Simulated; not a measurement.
A generator proposed this cell of Zn3CdO.

```cif
data_structure
_symmetry_space_group_name_H-M 'P 1'
_symmetry_Int_Tables_number 1
_cell_length_a 4.1997
_cell_length_b 4.1997
_cell_length_c 4.1997
_cell_angle_alpha 88.442
_cell_angle_beta 88.442
_cell_angle_gamma 88.442
_cell_volume 73.99
loop_
_atom_site_label
_atom_site_type_symbol
_atom_site_fract_x
_atom_site_fract_y
_atom_site_fract_z
_atom_site_occupancy
Zn1 Zn 0.43253 0.90734 0.90734 1
Zn2 Zn 0.90734 0.90734 0.43253 1
Zn3 Zn 0.90734 0.43253 0.90734 1
Cd1 Cd 0.95076 0.95076 0.95076 1
O1 O 0.52920 0.52920 0.52920 1
```

The calculation used DFT PBE, scalar-relativistic, plane waves, PAW. Settings: cutoff 420 eV, Γ-centred mesh 6×6×6 on the computed 5-atom cell, Gaussian smearing of 0.10 eV; no spin polarisation.

Formation energies are uncorrected and refer to the elements' standard structures at the same level (O₂ as a molecule).

Q: How far from equilibrium is it?

A: The pressure is 58.2 GPa (the mean over three directions, positive in compression), the largest force is 4.59 eV/Å, and the energy is +1.67 eV/atom against the elements. The shortest distance is 2.03 Å.

Q: Is it a good guess?

A: A poor one: relaxing gains about 2.0 eV/atom (the start's value is from the coarse mesh, so the gain is rough) in 38 ionic steps and ends at −0.33 eV/atom on the finer mesh. The symmetry stays R3m (No. 160). The volume per atom grows by 9.9 %, from 14.8 to 16.3 Å³. The shortest distance goes from 2.03 Å (Zn–Cd) to 1.97 Å (Zn–O). Conventional cell: a = 5.903 Å, c = 8.081 Å. Zn is surrounded by 1 O at 1.97 Å and 2 Zn at 2.57 Å; Cd has 1 O at 2.41 Å; around O lie 3 Zn at 1.97 Å and 1 Cd at 2.41 Å.

The last run used a 12×12×12 mesh for its 5-atom cell and Gaussian smearing of 0.10 eV. The relaxation can't lower the symmetry of the start, and the grade says only how near the guess is to its own end. Symmetry constrained the relaxation, so the result can be a saddle point.

Wall times with 5 atoms in the input, where recorded: PBE single point (3 runs), 9.3 to 34 s each; PBE cell relaxation (2 runs), 5.5 to 6.7 min each. They ran on one thread of Intel Xeon at 2.7 GHz. Launch command: `dft run input.yaml --threads 1 --pin off --max-ram 2560MiB --backend cpu --events-out ev --progress --plain --runs-dir out`. Each time covers all that its run computed. The hosts were shared, and the program was a development build.
